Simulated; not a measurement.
A run of the program:

File input:

```
crystal:
  lattice:
    - [3.61694559, 0.0, 0.0]
    - [0.0, 3.61694559, 0.0]
    - [0.0, 0.0, 3.61694559]
  atoms:
    - { symbol: Ta, position: [0.0, 0.0, 0.0] }
    - { symbol: Te, position: [0.5, 0.5, 0.5] }
hamiltonian:
  xc: hse06
  pseudopotentials: { kind: paw_fr }
magnetization:
  noncollinear: true
  spin_orbit: true
kpoints:
  mp_grid: { grid: [3, 3, 3] }
scf:
  occupations: { method: fermi_dirac, width: 0.05 }
output:
  forces: true
  stress: true
  eigenvalues: true
```

Hardware: 1 × NVIDIA H100 80GB HBM3 with 2 threads of AMD EPYC 7R13 Processor (Zen 3), with other jobs on the host.

Q: How long does it take, and how much memory?

A: Wall time 16 s on 1 × NVIDIA H100 80GB HBM3 with 2 threads of AMD EPYC 7R13 Processor (Zen 3), with other jobs on the host, peak memory 1.7 GiB. Counts: scf iterations 19, plane waves 925, k points 4, bands 38.
